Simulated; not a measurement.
input.yaml

```yaml
crystal:
  lattice:
    - [0.0, 3.6182837674, 3.6182837674]
    - [3.6182837674, 0.0, 3.6182837674]
    - [3.6182837674, 3.6182837674, 0.0]
  atoms:
    - { symbol: Bi, position: [0.125, 0.125, 0.125] }
    - { symbol: Bi, position: [0.875, 0.875, 0.875] }
hamiltonian:
  xc: r2scan0
  pseudopotentials:
    kind: paw
    paw:
      Bi: "pseudopotentials/Bi.paw"
basis:
  ecutwfc: 500
  fft_grid_basis: typed
kpoints:
  mp_grid: { grid: [4, 4, 4], shift: [0, 0, 0] }
magnetization:
  spin_polarized: false
scf:
  occupations: { method: fermi_dirac, width: 0.1 }
output:
  write_density: true
  write_potential: true
  elf: true
  volumetric_format: npy
```

Output

```
Engine: dft, aarch64-unknown-linux-gnu
Pseudopotentials: kind: paw
Pseudopotential: Bi, paw, valence charge 15, recommended cutoff 500 eV (meta_gga) 
Functional definition: r2SCAN0
  parameter a = 0.25
  parameter k0 = 0.174
  parameter k1 = 0.065
  parameter a1 = 4.9479
  exchange = (1 - a)*r2scan_x(k0 = k0, k1 = k1, a1 = a1) + a*exact_x
  correlation = r2scan_c
Crystal: 2 atoms, lattice volume = 94.741 Å³
Basis set: ecut = 500 eV, 2421 PW (Γ), exchange–correlation on 160×160×160 points (64 copies of the dense FFT grid, shifted against one another)
Bands: 19, of which v1, the nominal top of the filled ones, is band 15 counted from 1 (14 counted from 0)
Symmetry: 48 space group operations
Space group: Fd-3m (ITA 227), of the structure as read, at distance tolerance 4.6e-5 Å
k-points: 8 of 64
Non-local potential: Bi, projectors of the file, l = 0: 2, l = 1: 2, l = 2: 2, l = 3: 2
PAW form: soft (Blöchl's): semilocal exchange-correlation on the pseudo side does not see the compensation charge
PAW frozen core: Bi, regenerated for the run's functional, and the local potential with it (the file was generated under x = pbe(κ = 0.804, μ = 0.2195149727645171), c = pbe(β = 0.06672455060314922))
PAW one-centre angular grid: Bi, 590 points (default); XC on 160 Gauss nodes
Initial density: superposition of atomic densities (neutral atoms: chi_scale 0, normalization atom), corrected by the library's trained network
Initial wavefunctions: pseudopotential atomic-orbital guess
Functional: x = r2scan, c = r2scan; τ floored in thin density (d = 2e-4 eV/Å³), warm-up for x = 0.75 r2scan + 0.25 exact, c = r2scan; τ floored in thin density (d = 2e-4 eV/Å³)
SCF iter   1: F=—  HF=-24821.726201 eV  |F-HF|=—  |Δ(HF+E_count)|=         —  Δρ=2.55e-3  dr2=2.99e-3  dr2_τ=6.37e-4  ethr=1.77e-3  ⟨swp⟩=11.1  Hψ=664  notcnv=0
SCF iter   2: F=—  HF=-24821.730578 eV  |F-HF|=—  |Δ(HF+E_count)|=   4.38e-3  Δρ=1.13e-3  dr2=5.04e-4  dr2_τ=4.50e-5  ethr=9.96e-6  ⟨swp⟩=4.2  Hψ=444  notcnv=0
iter 3 solved again at ethr=9.66e-8 eV; its pass at ethr=1.68e-6 eV (dr2=2.90e-5 eV) is discarded
SCF iter   3: F=—  HF=-24821.731514 eV  |F-HF|=—  |Δ(HF+E_count)|=   9.37e-4  Δρ=2.45e-4  dr2=2.59e-5  dr2_τ=1.74e-6  ethr=9.66e-8  ⟨swp⟩=3.1  Hψ=700  notcnv=0
eigensolver tolerance schedule: the retry pair's looser diagonalisation over-reported the residual by 0.12 of it (diagonalisation noise at 0.12 of the residual, at the tolerance the schedule requests for it); recorded, not acted on — ethr = c·dr2/N_el stays at c = 1.0e-1
SCF iter   4: F=—  HF=-24821.731554 eV  |F-HF|=—  |Δ(HF+E_count)|=   3.99e-5  Δρ=1.91e-5  dr2=3.16e-7  dr2_τ=6.90e-9  ethr=8.65e-8  ⟨swp⟩=4.0  Hψ=343  notcnv=0
SCF iter   5: F=—  HF=-24821.731555 eV  |F-HF|=—  |Δ(HF+E_count)|=   3.91e-7  Δρ=6.54e-6  dr2=2.55e-8  dr2_τ=4.48e-9  ethr=1.05e-9  ⟨swp⟩=4.0  Hψ=406  notcnv=0
SCF iter   6: F=—  HF=-24821.731555 eV  |F-HF|=—  |Δ(HF+E_count)|=  9.97e-10  Δρ=2.12e-6  dr2=2.51e-9  dr2_τ=2.91e-10  ethr=8.50e-11  ⟨swp⟩=3.5  Hψ=330  notcnv=0
SCF iter   7: F=-24821.731555 eV  HF=-24821.731555 eV  |F-HF|=3.27e-11  |Δ(HF+E_count)|=  9.35e-10  Δρ=2.52e-7  dr2=5.18e-11  dr2_τ=1.98e-12  ethr=8.38e-12  ⟨swp⟩=4.1  Hψ=378  notcnv=0
SCF 1 converged in 7 iterations: F = -24821.731555 eV  dr2 = 5.18e-11
Initial density: handed on by an earlier stage of this run
Initial wavefunctions: those handed on with the density
Functional: x = 0.75 r2scan + 0.25 exact, c = r2scan; τ floored in thin density (d = 2e-4 eV/Å³)
Frozen-core exchange: fock
iter 1 solved again at ethr=7.83e-6 eV; its pass at ethr=1.00e-1 eV (dr2=2.35e-3 eV) is discarded
SCF iter   1: F=—  HF=-24816.633355 eV  |F-HF|=—  |Δ(HF+E_count)|=         —  Δρ=1.90e-3  dr2=2.05e-3  dr2_τ=1.45e-4  ethr=7.83e-6  ⟨swp⟩=5.2  Hψ=934  notcnv=0
SCF iter   2: F=—  HF=-24816.633237 eV  |F-HF|=—  |Δ(HF+E_count)|=   1.17e-4  Δρ=7.42e-4  dr2=5.46e-4  dr2_τ=2.34e-5  ethr=5.93e-6  ⟨swp⟩=2.5  Hψ=277  notcnv=0
SCF iter   3: F=—  HF=-24816.633378 eV  |F-HF|=—  |Δ(HF+E_count)|=   1.41e-4  Δρ=1.26e-4  dr2=2.83e-4  dr2_τ=3.09e-7  ethr=9.18e-7  ⟨swp⟩=4.0  Hψ=309  notcnv=0
SCF iter   4: F=—  HF=-24816.636699 eV  |F-HF|=—  |Δ(HF+E_count)|=   3.32e-3  Δρ=3.34e-4  dr2=6.01e-5  dr2_τ=1.48e-6  ethr=2.31e-8  ⟨swp⟩=5.1  Hψ=622  notcnv=0
SCF iter   5: F=—  HF=-24816.636690 eV  |F-HF|=—  |Δ(HF+E_count)|=   9.08e-6  Δρ=2.53e-5  dr2=6.46e-6  dr2_τ=1.07e-8  ethr=2.31e-8  ⟨swp⟩=4.0  Hψ=422  notcnv=0
SCF iter   6: F=-24816.636752 eV  HF=-24816.636752 eV  |F-HF|=3.03e-7  |Δ(HF+E_count)|=   6.26e-5  Δρ=5.36e-5  dr2=1.46e-6  dr2_τ=3.65e-8  ethr=6.95e-10  ⟨swp⟩=5.1  Hψ=634  notcnv=0
SCF 2 stopped early in 6 iterations: F = -24816.636752 eV  dr2 = 1.46e-6
hybrid outer 1: dexx = +3.768e-3 eV, tail = 1.43e-5 eV
Frozen-core exchange: fock
SCF iter   1: F=—  HF=-24816.636626 eV  |F-HF|=—  |Δ(HF+E_count)|=         —  Δρ=2.77e-5  dr2=1.86e-6  dr2_τ=2.30e-8  ethr=2.38e-7  ⟨swp⟩=3.9  Hψ=357  notcnv=0
iter 2 solved again at ethr=8.12e-11 eV; its pass at ethr=1.55e-9 eV (dr2=2.44e-8 eV) is discarded
SCF iter   2: F=—  HF=-24816.636627 eV  |F-HF|=—  |Δ(HF+E_count)|=   3.63e-7  Δρ=6.67e-6  dr2=1.41e-6  dr2_τ=8.58e-9  ethr=8.12e-11  ⟨swp⟩=2.6  Hψ=779  notcnv=0  defer=1
SCF iter   3: F=-24816.636657 eV  HF=-24816.636657 eV  |F-HF|=2.20e-9  |Δ(HF+E_count)|=   3.03e-5  Δρ=2.82e-6  dr2=1.33e-8  dr2_τ=1.58e-9  ethr=8.08e-11  ⟨swp⟩=4.6  Hψ=493  notcnv=0
SCF 3 converged in 3 iterations: F = -24816.636657 eV  dr2 = 1.33e-8
hybrid outer 2: dexx = +3.522e-7 eV, tail = 3.24e-8 eV, Δε = 8.35e-4 eV (about 5.28e-5 eV left of the loop's levels)
hybrid SCF converged: 2 outer / 9 inner (+7 warm-up), last move |dexx| = 3.52e-7 eV, tail = 3.24e-8 eV
Stability not checked: this state was not tested for a lower state beside it, because the functional holds exact exchange (a hybrid, or Hartree-Fock), whose exchange loop this test does not read (fock_operator; see scf.lower_state_search)
Free energy (F): -24816.636657 eV
Frozen-core exchange: fock
Harris-Foulkes:  -24816.636657 eV  (|F-HF|=2.20e-9)
Internal energy: -24816.623388 eV  (E = F + TS)
E sigma→0 (E₀):  -24816.630022 eV
Entropy (-TS):   -0.013269 eV (-6.635 meV/atom)
Fermi energy:    6.030957 eV
--- Per-component energies (eV) ---
  E_band       = -401.568703
  E_kinetic    = 599.696801
  E_local      = -3766.440354  (includes V_loc(G=0)·N_el)
  E_nonlocal   = 1122.419347
  E_hartree    = 1290.864995
  E_xc         = -217.243558
  E_vxc        = -238.264872  (∫ρ·V_xc dr)
  E_exx        = -81.786878  (= α·E_x^exact, valence–valence)
  E_paw        = -21353.834868  (= ΣΔE_a)
  E_vpaw       = -552.670642  (= ΣTr[D̂ρ^β])
  E_aug_tail   = -0.000529  (compensation charges beyond the density's cutoff)
  E_vtau       = 15.537064  (kinetic-family band-sum trace: ∫τ·v_τ [+ j·A + Jᵃ·Aᵃ] dr)
  E_ewald      = -2411.750583
  E_core_change = 1.452239  (= ΣΔE_core)
  E_smearing   = -0.013269  (= −TS)
  E_closure    = -0.000000  (closes the sum)
  Σ components = -24816.636657   (vs F -24816.636657, Δ=-3.64e-12)
--- Band table (eV; the first three rows and the last of 8) ---
  k-point 0: bands = ["-19.9219", "-19.9219", "-19.9219", "-19.8736", "-19.8736", "-19.6775", "-19.6775", "-19.6739", "-19.6739", "-19.6739", "-8.6325", "-2.8943", "4.0155", "4.0155", "4.0155", "7.3782", "7.3782"]
  k-point 1: bands = ["-19.9374", "-19.9374", "-19.9123", "-19.8495", "-19.8495", "-19.7083", "-19.7083", "-19.6861", "-19.6493", "-19.6493", "-8.2100", "-3.9187", "3.4387", "3.4587", "3.4587", "8.1433", "8.1433"]
  k-point 2: bands = ["-19.9453", "-19.9453", "-19.9016", "-19.8345", "-19.8345", "-19.7204", "-19.7204", "-19.6989", "-19.6416", "-19.6416", "-7.5518", "-5.0714", "2.9058", "3.0749", "3.0749", "8.5922", "8.5922"]
  k-point 7: bands = ["-19.9657", "-19.9657", "-19.8244", "-19.8244", "-19.7792", "-19.7792", "-19.7532", "-19.7532", "-19.6183", "-19.6183", "-6.3996", "-6.3996", "1.7608", "1.7608", "7.0013", "7.0013", "9.6584"]
  guard bands above this table: 2 of the run's 19 bands. The solve was not asked for them (output.publish_guard_bands: true or output.eigenvalues: true publishes all)
```

Command:

```sh
dft run input.yaml --threads 4 --pin off --max-ram 8192MiB --backend cpu --events-out ev --progress --plain --runs-dir out
```

On 4 threads of Arm Neoverse V1 (shared host) this took about 8.3 s of wall time and 27 s of CPU time, with 1.5 GiB at the peak.
